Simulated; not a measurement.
Input

```yaml
crystal:
  lattice:
    - [2.8209739645, 0.0, 0.0]
    - [0.0, 2.8209739645, 0.0]
    - [0.0, 0.0, 2.8209739645]
  atoms:
    - { symbol: Ag, position: [0.0, 0.0, 0.0] }
hamiltonian:
  xc: blyp
  pseudopotentials:
    kind: paw
    paw:
      Ag: "pseudopotentials/Ag.paw"
basis:
  ecutwfc: 420
  fft_grid_basis: typed
kpoints:
  mp_grid: { grid: [18, 18, 18], shift: [0, 0, 0] }
magnetization:
  spin_polarized: false
scf:
  occupations: { method: fermi_dirac, width: 0.1 }
```

and its output:

```
Engine: dft, aarch64-unknown-linux-gnu
Pseudopotentials: kind: paw
Pseudopotential: Ag, paw, valence charge 19, recommended cutoff 420 eV (normal) 
Functional definition: BLYP
  parameter beta = 0.0042
  parameter a = 0.04918
  parameter b = 0.132
  parameter c = 0.2533
  parameter d = 0.349
  exchange = b88_x(beta = beta)
  correlation = lyp_c(a = a, b = b, c = c, d = d)
Crystal: 1 atoms, lattice volume = 22.449 Å³
Basis set: ecut = 420 eV, 461 PW (Γ), exchange–correlation on 40×40×40 points (8 copies of the dense FFT grid, shifted against one another)
Bands: 14, of which v1, the nominal top of the filled ones, is band 10 counted from 1 (9 counted from 0)
Symmetry: 48 space group operations
Space group: Pm-3m (ITA 221), of the structure as read, at distance tolerance 2.8e-5 Å
k-points: 220 of 5832
Non-local potential: Ag, projectors of the file, l = 0: 3, l = 1: 2, l = 2: 2, l = 3: 1
PAW form: soft (Blöchl's): semilocal exchange-correlation on the pseudo side does not see the compensation charge
PAW frozen core: Ag, regenerated for the run's functional, and the local potential with it (the file was generated under x = pbe(κ = 0.804, μ = 0.2195149727645171), c = pbe(β = 0.06672455060314922))
PAW one-centre angular grid: Ag, 590 points (default); XC on 64 Gauss nodes
Initial density: superposition of atomic densities (neutral atoms: chi_scale 0, normalization atom), corrected by the library's trained network
Initial wavefunctions: pseudopotential atomic-orbital guess
Functional: x = b88, c = lyp
SCF iter   1: F=—  HF=-7605.563418 eV  |F-HF|=—  |Δ(HF+E_count)|=         —  Δρ=3.39e-3  dr2=1.56e-3  ethr=1.77e-3  ⟨swp⟩=5.0  Hψ=15410  notcnv=0
SCF iter   2: F=—  HF=-7605.563849 eV  |F-HF|=—  |Δ(HF+E_count)|=   4.31e-4  Δρ=2.15e-3  dr2=8.60e-4  ethr=8.20e-6  ⟨swp⟩=1.4  Hψ=5012  notcnv=0
SCF iter   3: F=—  HF=-7605.564107 eV  |F-HF|=—  |Δ(HF+E_count)|=   2.58e-4  Δρ=1.01e-3  dr2=1.65e-4  ethr=4.53e-6  ⟨swp⟩=2.0  Hψ=3936  notcnv=0
SCF iter   4: F=—  HF=-7605.564082 eV  |F-HF|=—  |Δ(HF+E_count)|=   2.58e-5  Δρ=2.62e-4  dr2=8.28e-6  ethr=8.69e-7  ⟨swp⟩=2.2  Hψ=4426  notcnv=0
SCF iter   5: F=—  HF=-7605.564112 eV  |F-HF|=—  |Δ(HF+E_count)|=   3.05e-5  Δρ=3.43e-5  dr2=2.16e-7  ethr=4.36e-8  ⟨swp⟩=2.0  Hψ=4040  notcnv=0
SCF iter   6: F=-7605.564112 eV  HF=-7605.564112 eV  |F-HF|=4.70e-9  |Δ(HF+E_count)|=   3.27e-7  Δρ=3.20e-6  dr2=1.69e-9  ethr=5.26e-10  ⟨swp⟩=2.4  Hψ=6186  notcnv=0
SCF 1 converged in 6 iterations: F = -7605.564112 eV  dr2 = 1.69e-9
SCF converged after 6 iterations
Free energy (F): -7605.564112 eV
Harris-Foulkes:  -7605.564112 eV  (|F-HF|=4.70e-9)
Internal energy: -7605.555333 eV  (E = F + TS)
E sigma→0 (E₀):  -7605.559723 eV
Entropy (-TS):   -0.008779 eV (-8.779 meV/atom)
Fermi energy:    12.386727 eV
--- Per-component energies (eV) ---
  E_band       = -320.522876
  E_kinetic    = 527.471731
  E_local      = -2704.027510  (includes V_loc(G=0)·N_el)
  E_nonlocal   = 78.219516
  E_hartree    = 1209.003856
  E_xc         = -181.946490
  E_vxc        = -230.475401  (∫ρ·V_xc dr)
  E_paw        = -3920.184549  (= ΣΔE_a)
  E_vpaw       = -409.717730  (= ΣTr[D̂ρ^β])
  E_aug_tail   = 0.000274  (compensation charges beyond the density's cutoff)
  E_ewald      = -2614.175863
  E_core_change = 0.083701  (= ΣΔE_core)
  E_smearing   = -0.008779  (= −TS)
  E_closure    = -0.000000  (closes the sum)
  Σ components = -7605.564112   (vs F -7605.564112, Δ=0.00e0)
```

The run behind this took 1.3 s of wall time on 2 threads of Arm Neoverse V1. The host was shared, and the program was a development build.
